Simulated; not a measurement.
# Charge transition levels of Sb started on a Mg site in rocksalt MgO

Supercell of 64 atoms (a = 8.429 Å, b = 8.429 Å, c = 8.429 Å, α = 90.00°, β = 90.00°, γ = 90.00°), the single k point (¼, ¼, ¼) without its symmetry partners, the program with PAW and plane waves, without spin–orbit coupling. Each charge state was relaxed with PBEsol; other functionals are single points on PBEsol atoms; where several starts ran, each row takes the lowest. The valence top and gap of the host come from its small cell on a dense mesh, with the band extrema sought between the mesh points, lined up by the mean potential. Energies hold the monopole and alignment terms (assumed dielectric constant 9.8) and put the Fermi level at the host's valence top.

PBEsol (host gap 4.62 eV):

```
charge  energy less that of q = +3 (eV)  moment (μB)  nearest atoms to the placed atom or the middle of the vacant sites (Å)
    +3                            0.000  0 (no spin)                          O 2.00, O 2.00, O 2.00, O 2.00, O 2.00, O 2.00
    +2                            1.803          1.0                          O 2.12, O 2.12, O 2.12, O 2.12, O 2.12, O 2.12
    +1                            3.538  0 (no spin)                          O 2.21, O 2.21, O 2.22, O 2.22, O 2.22, O 2.22
    0*                            8.549          1.0                          O 2.28, O 2.28, O 2.28, O 2.28, O 2.29, O 2.29
   −1*                           13.785  0 (no spin)                          O 2.34, O 2.34, O 2.34, O 2.34, O 2.34, O 2.34
```

(1) Where do the PBEsol transition levels lie? A level (q/q′) is [E(q′) − E(q)]/(q − q′).

HSE06 (host gap 6.46 eV):

```
charge  energy less that of q = +3 (eV)  moment (μB)  nearest atoms to the placed atom or the middle of the vacant sites (Å)
    +3                            0.000  0 (no spin)                          O 2.00, O 2.00, O 2.00, O 2.00, O 2.00, O 2.00
    +2                            3.193          1.0                          O 2.12, O 2.12, O 2.12, O 2.12, O 2.12, O 2.12
    +1                            6.143  0 (no spin)                          O 2.21, O 2.21, O 2.22, O 2.22, O 2.22, O 2.22
     0                           12.319          1.0                          O 2.28, O 2.28, O 2.28, O 2.28, O 2.29, O 2.29
    −1                           18.770  0 (no spin)                          O 2.34, O 2.34, O 2.34, O 2.34, O 2.34, O 2.34
```

(2) Where do the HSE06 transition levels lie? A level (q/q′) is [E(q′) − E(q)]/(q − q′).

(3) By HSE06 the formation energies against the elements at the valence top are -2.65 eV (q = +3), 0.54 eV (q = +2), 3.49 eV (q = +1), 9.66 eV (q = 0), 16.12 eV (q = −1). Which of these states is stable with the Fermi level 3.23 eV above the valence top?

* the charge sits partly or wholly in a band of the host, so this cell can't place a level with this state, and a match or miss with it says little.

A level within a few tenths of an eV of an edge may be shallow, or near the edge only because that functional's gap is too small. A cell of this size at one k point can't place a shallow carrier.

Semilocal functionals tend to spread a hole or an electron that a hybrid traps, and a hybrid on PBEsol atoms lacks the distortion that traps it.

Each state relaxed from few starts and may have missed a lower structure; the structure can change with the charge, also beyond the atoms listed.

The alignment term reaches 0.58 eV here, and the levels are uncertain by a good part of that.

By PBEsol the host's top filled band at this k point lies 0.10 eV below the valence top and its lowest empty band 0.92 eV above the conduction edge. A charge in those bands shifts the levels by as much, and the point-charge term doesn't apply to it.

A level outside the gap means that one of its two charge states isn't stable for a Fermi level in the gap, in this cell.

Results:

(1) Among the charges computed, from the valence top: (+3/+1) at 1.77 eV; (+1/0) at 5.01 eV (with a starred state), above the gap; (0/−1) at 5.24 eV (with a starred state), above the gap. The state +2 is never the lowest among those computed.

(2) Among the charges computed, from the valence top: (+3/+1) at 3.07 eV; (+1/0) at 6.18 eV; (0/−1) at 6.45 eV. The state +2 is never the lowest among those computed.

(3) E(q) + q·E_F gives 7.04 eV (q = +3), 7.00 eV (q = +2), 6.72 eV (q = +1), 9.66 eV (q = 0), 12.89 eV (q = −1), so q = +1.

Both functionals favour a direct two-electron step from +3 to +1, which HSE06 puts near mid-gap. In ionic terms this is Sb(V) going to Sb(III), with +2 as the intermediate 5s¹ configuration. The added electrons probably enter an Sb 5s–O 2p antibonding state, which fits the lengthening of the nearest Sb–O distances from 2.00 to 2.12 and then about 2.2 Å. This relaxation can outweigh the repulsion between the paired electrons and so favour disproportionation of Sb(IV), although the small energy margin makes that preference tentative. The nearly equal distances at +1 show no sign of the short and long bonds common in Sb(III) oxides, perhaps because the compact rocksalt site hinders expression of the lone pair.

With the Fermi level at 3.23 eV, +1 is only slightly favoured over +3, so the assignment is not firm. Because the formation energies refer to elemental Mg, they don't show how readily Sb would enter this site under oxygen-rich conditions.

Wall times, where recorded: PBEsol single point (5 runs, 2 to 64 atoms), 0.5 to 16 s each on 7 to 8 threads, plus one NVIDIA GB300 GPU for 3 of the runs; PBEsol relaxation (5 runs, 64 atoms), 3.5 to 5.9 s each on one NVIDIA GB200 GPU, with 8 threads; HSE06 single point (10 runs, 2 to 64 atoms), 3.9 s to 3.8 min each on 7 to 8 threads, plus one NVIDIA GB200 or GB300 GPU for 8 of the runs. They ran on 7 to 8 threads of Arm Neoverse V2 (where recorded), plus one NVIDIA GB200 or GB300 GPU for 16 of the runs. The times give a sense of scale, and aren't a controlled comparison. Some machines were shared, and the program was a development build.
